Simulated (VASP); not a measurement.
# B₂₇As₂₆: formation energy: vacancy of As

B₂₇As₂₆, defect, 53 atoms in the cell. PBE, supercell with a point defect; PAW potentials As, B (PBE set).

Defect: vacancy of As; Atoms relaxed: yes.

## Input

INCAR.step1:
```
SYSTEM = B27As26
  PREC = Accurate
  ENCUT = 480
  EDIFF = 1E-7
  ISMEAR = 0
  SIGMA = 0.05
  ALGO = Normal
  LREAL = .False.
  LASPH = .True.
  NELM = 100
  LWAVE = .False.
  LCHARG = .False.
  IBRION = 2
  NSW = 30
  ISIF = 3
  EDIFFG = -0.005
  KPAR = 4
```

INCAR.step2:
```
SYSTEM = B27As26
  PREC = Accurate
  ENCUT = 320
  EDIFF = 1E-6
  ISMEAR = 1
  SIGMA = 0.15
  ALGO = Normal
  LREAL = .False.
  LASPH = .True.
  NELM = 100
  LWAVE = .False.
  LCHARG = .False.
  IBRION = 2
  NSW = 25
  ISIF = 3
  EDIFFG = -0.01
  KPAR = 4
```

INCAR.step3, as INCAR.step2 but for:
```
- ENCUT = 320
- IBRION = 2
- NSW = 25
- ISIF = 3
- EDIFFG = -0.01
+ ENCUT = 400
```

INCAR.step4, as INCAR.step3 but for:
```
- ENCUT = 400
- ISMEAR = 1
- SIGMA = 0.15
+ ENCUT = 480
+ ISMEAR = 0
+ SIGMA = 0.05
+ IBRION = 2
+ NSW = 25
+ ISIF = 3
+ EDIFFG = -0.01
```

INCAR.step5, as INCAR.step4 but for:
```
- ENCUT = 480
- IBRION = 2
- NSW = 25
- ISIF = 3
- EDIFFG = -0.01
+ ENCUT = 400
```

INCAR.step6, as INCAR.step5 but for:
```
- LREAL = .False.
- KPAR = 4
+ LREAL = Auto
+ ISYM = 2
+ KPAR = 2
+ NCORE = 2
```

INCAR.step7, as INCAR.step6 but for:
```
- ISYM = 2
+ ISYM = 0
+ ISPIN = 2
+ NUPDOWN = 1
+ IBRION = 2
+ NSW = 60
+ EDIFFG = -0.04
+ NELMIN = 5
+ POTIM = 0.3
```

KPOINTS.step1:
```
k-points
0
Gamma
  8 8 8
```

KPOINTS.step2:
```
k-points
0
Gamma
  11 11 11
```

KPOINTS.step4:
```
k-points
0
Gamma
  6 6 6
```

KPOINTS.step6:
```
k-points
0
Gamma
  2 2 2
```

POSCAR.step1:
```
BAs
1.0
    0.0000000000      2.3885000000      2.3885000000
    2.3885000000      0.0000000000      2.3885000000
    2.3885000000      2.3885000000      0.0000000000
As B
1 1
Direct
    0.2500000000      0.2500000000      0.2500000000
    0.0000000000      0.0000000000      0.0000000000
```

POSCAR.step2:
```
As
1.0
    1.8807969000      1.0858786000      3.5140619900
   -1.8807969000      1.0858786000      3.5140619900
    0.0000000000     -2.1717571900      3.5140619900
As
2
Direct
    0.2260000000      0.2260000000      0.2260000000
    0.7740000000      0.7740000000      0.7740000000
```

POSCAR.step3:
```
As
1.0
    1.9097903268      1.1026179629      3.5661667991
   -1.9097903268      1.1026179629      3.5661667991
    0.0000000000     -2.2052359155      3.5661667990
As
2
Direct
    0.2270425290      0.2270425290      0.2270425290
    0.7729574710      0.7729574710      0.7729574710
```

POSCAR.step4:
```
B
1.0
    2.4550000000      1.4173949100      4.1900000000
   -2.4550000000      1.4173949100      4.1900000000
    0.0000000000     -2.8347898200      4.1900000000
B
12
Direct
    0.0102000000      0.0102000000      0.6535000000
    0.6535000000      0.0102000000      0.0102000000
    0.0102000000      0.6535000000      0.0102000000
    0.3465000000      0.9898000000      0.9898000000
    0.9898000000      0.9898000000      0.3465000000
    0.9898000000      0.3465000000      0.9898000000
    0.2212000000      0.2212000000      0.6305000000
    0.6305000000      0.2212000000      0.2212000000
    0.2212000000      0.6305000000      0.2212000000
    0.3695000000      0.7788000000      0.7788000000
    0.7788000000      0.7788000000      0.3695000000
    0.7788000000      0.3695000000      0.7788000000
```

POSCAR.step5:
```
B
1.0
    2.4496831933      1.4143252502      4.1822025969
   -2.4496831933      1.4143252502      4.1822025969
    0.0000000000     -2.8286505005      4.1822025969
B
12
Direct
    0.0102844240      0.0102844240      0.6540226190
    0.6540226190      0.0102844240      0.0102844240
    0.0102844240      0.6540226190      0.0102844240
    0.3459773810      0.9897155760      0.9897155760
    0.9897155760      0.9897155760      0.3459773810
    0.9897155760      0.3459773810      0.9897155760
    0.2210919690      0.2210919690      0.6305227430
    0.6305227430      0.2210919690      0.2210919690
    0.2210919690      0.6305227430      0.2210919690
    0.3694772570      0.7789080310      0.7789080310
    0.7789080310      0.7789080310      0.3694772570
    0.7789080310      0.3694772570      0.7789080310
```

POSCAR.step6:
```
BAs
1.0
    0.0000000000      7.2248023923      7.2248023923
    7.2248023923      0.0000000000      7.2248023923
    7.2248023923      7.2248023923      0.0000000000
As B
27 27
Direct
    0.0833333330      0.0833333330      0.0833333330
    0.0833333330      0.0833333330      0.4166666670
    0.0833333330      0.0833333330      0.7500000000
    0.0833333330      0.4166666670      0.0833333330
    0.0833333330      0.4166666670      0.4166666670
    0.0833333330      0.4166666670      0.7500000000
    0.0833333330      0.7500000000      0.0833333330
    0.0833333330      0.7500000000      0.4166666670
    0.0833333330      0.7500000000      0.7500000000
    0.4166666670      0.0833333330      0.0833333330
    0.4166666670      0.0833333330      0.4166666670
    0.4166666670      0.0833333330      0.7500000000
    0.4166666670      0.4166666670      0.0833333330
    0.4166666670      0.4166666670      0.4166666670
    0.4166666670      0.4166666670      0.7500000000
    0.4166666670      0.7500000000      0.0833333330
    0.4166666670      0.7500000000      0.4166666670
    0.4166666670      0.7500000000      0.7500000000
    0.7500000000      0.0833333330      0.0833333330
    0.7500000000      0.0833333330      0.4166666670
    0.7500000000      0.0833333330      0.7500000000
    0.7500000000      0.4166666670      0.0833333330
    0.7500000000      0.4166666670      0.4166666670
    0.7500000000      0.4166666670      0.7500000000
    0.7500000000      0.7500000000      0.0833333330
    0.7500000000      0.7500000000      0.4166666670
    0.7500000000      0.7500000000      0.7500000000
    0.0000000000      0.0000000000      0.0000000000
    0.0000000000      0.0000000000      0.3333333330
    0.0000000000      0.0000000000      0.6666666670
    0.0000000000      0.3333333330      0.0000000000
    0.0000000000      0.3333333330      0.3333333330
    0.0000000000      0.3333333330      0.6666666670
    0.0000000000      0.6666666670      0.0000000000
    0.0000000000      0.6666666670      0.3333333330
    0.0000000000      0.6666666670      0.6666666670
    0.3333333330      0.0000000000      0.0000000000
    0.3333333330      0.0000000000      0.3333333330
    0.3333333330      0.0000000000      0.6666666670
    0.3333333330      0.3333333330      0.0000000000
    0.3333333330      0.3333333330      0.3333333330
    0.3333333330      0.3333333330      0.6666666670
    0.3333333330      0.6666666670      0.0000000000
    0.3333333330      0.6666666670      0.3333333330
    0.3333333330      0.6666666670      0.6666666670
    0.6666666670      0.0000000000      0.0000000000
    0.6666666670      0.0000000000      0.3333333330
    0.6666666670      0.0000000000      0.6666666670
    0.6666666670      0.3333333330      0.0000000000
    0.6666666670      0.3333333330      0.3333333330
    0.6666666670      0.3333333330      0.6666666670
    0.6666666670      0.6666666670      0.0000000000
    0.6666666670      0.6666666670      0.3333333330
    0.6666666670      0.6666666670      0.6666666670
```

POSCAR.step7:
```
B27As26
1.0
    0.0000000000      7.2248023923      7.2248023923
    7.2248023923      0.0000000000      7.2248023923
    7.2248023923      7.2248023923      0.0000000000
As B
26 27
Direct
    0.0833333330      0.0833333330      0.4166666670
    0.0833333330      0.0833333330      0.7500000000
    0.0833333330      0.4166666670      0.0833333330
    0.0833333330      0.4166666670      0.4166666670
    0.0833333330      0.4166666670      0.7500000000
    0.0833333330      0.7500000000      0.0833333330
    0.0833333330      0.7500000000      0.4166666670
    0.0833333330      0.7500000000      0.7500000000
    0.4166666670      0.0833333330      0.0833333330
    0.4166666670      0.0833333330      0.4166666670
    0.4166666670      0.0833333330      0.7500000000
    0.4166666670      0.4166666670      0.0833333330
    0.4166666670      0.4166666670      0.4166666670
    0.4166666670      0.4166666670      0.7500000000
    0.4166666670      0.7500000000      0.0833333330
    0.4166666670      0.7500000000      0.4166666670
    0.4166666670      0.7500000000      0.7500000000
    0.7500000000      0.0833333330      0.0833333330
    0.7500000000      0.0833333330      0.4166666670
    0.7500000000      0.0833333330      0.7500000000
    0.7500000000      0.4166666670      0.0833333330
    0.7500000000      0.4166666670      0.4166666670
    0.7500000000      0.4166666670      0.7500000000
    0.7500000000      0.7500000000      0.0833333330
    0.7500000000      0.7500000000      0.4166666670
    0.7500000000      0.7500000000      0.7500000000
    0.0010588520      0.0024844970      0.9982075630
    0.9992318130      0.0027751620      0.3311395020
    0.0000000000      0.0000000000      0.6666666670
    0.9970656640      0.3323782900      0.0081801550
    0.0000000000      0.3333333330      0.3333333330
    0.0000000000      0.3333333330      0.6666666670
    0.0000000000      0.6666666670      0.0000000000
    0.0000000000      0.6666666670      0.3333333330
    0.0000000000      0.6666666670      0.6666666670
    0.3352295790      0.9983390550      0.9946572930
    0.3333333330      0.0000000000      0.3333333330
    0.3333333330      0.0000000000      0.6666666670
    0.3333333330      0.3333333330      0.0000000000
    0.3333333330      0.3333333330      0.3333333330
    0.3333333330      0.3333333330      0.6666666670
    0.3333333330      0.6666666670      0.0000000000
    0.3333333330      0.6666666670      0.3333333330
    0.3333333330      0.6666666670      0.6666666670
    0.6666666670      0.0000000000      0.0000000000
    0.6666666670      0.0000000000      0.3333333330
    0.6666666670      0.0000000000      0.6666666670
    0.6666666670      0.3333333330      0.0000000000
    0.6666666670      0.3333333330      0.3333333330
    0.6666666670      0.3333333330      0.6666666670
    0.6666666670      0.6666666670      0.0000000000
    0.6666666670      0.6666666670      0.3333333330
    0.6666666670      0.6666666670      0.6666666670
```

Commands (each step's output is kept before the next begins):
```
cat potpaw_PBE.64/As/POTCAR potpaw_PBE.64/B/POTCAR > POTCAR
cp INCAR.step1 INCAR
cp KPOINTS.step1 KPOINTS
cp POSCAR.step1 POSCAR
mpirun -np 4 vasp_std > vasp.out
cat potpaw_PBE.64/As/POTCAR > POTCAR
rm WAVECAR CHG
cp INCAR.step2 INCAR
cp KPOINTS.step2 KPOINTS
cp POSCAR.step2 POSCAR
mpirun -np 4 vasp_std > vasp.out
rm WAVECAR CHG
cp INCAR.step3 INCAR
cp POSCAR.step3 POSCAR
mpirun -np 4 vasp_std > vasp.out
cat potpaw_PBE.64/B/POTCAR > POTCAR
rm WAVECAR CHG
cp INCAR.step4 INCAR
cp KPOINTS.step4 KPOINTS
cp POSCAR.step4 POSCAR
mpirun -np 4 vasp_std > vasp.out
rm WAVECAR CHG
cp INCAR.step5 INCAR
cp POSCAR.step5 POSCAR
mpirun -np 4 vasp_std > vasp.out
cat potpaw_PBE.64/As/POTCAR potpaw_PBE.64/B/POTCAR > POTCAR
rm WAVECAR CHG
cp INCAR.step6 INCAR
cp KPOINTS.step6 KPOINTS
cp POSCAR.step6 POSCAR
mpirun -np 4 vasp_std > vasp.out
rm WAVECAR CHG
cp INCAR.step7 INCAR
cp POSCAR.step7 POSCAR
mpirun -np 4 vasp_std > vasp.out
```

## Result

- Formation energy (eV): 5.27
- Host's energy of formation (eV/atom): -0.009
- Pressure added in the cell (GPa): -0.5

Formation energy by chemical limit:

| Limit | eV |
|---|---|
| As-rich | 5.27 |
| B-rich | 5.26 |

Levels in the host's gap (eV over its valence top):

| Spin | Level | Filling | Spread over k |
|---|---|---|---|
| up | 1.16 | 0.07 | 0.13 |
| up | 1.16 | 0.05 | 0.13 |

Elements' reference energies:

| Element | eV/atom |
|---|---|
| As | -4.673 |
| B | -6.704 |

Supercell on the primitive cell's vectors: (3 0 0), (0 3 0), (0 0 3).

The cell's moment is 1.00 μB.

Limits: PBE's gap of the host is below the measured one, so levels near the band edges can shift or sink into the bands; one value given alone is for the As-rich limit.

VASP 6.6.1 took 2961 s on 4 cores (Intel Xeon 6975P-C (Granite Rapids)), a shared host.
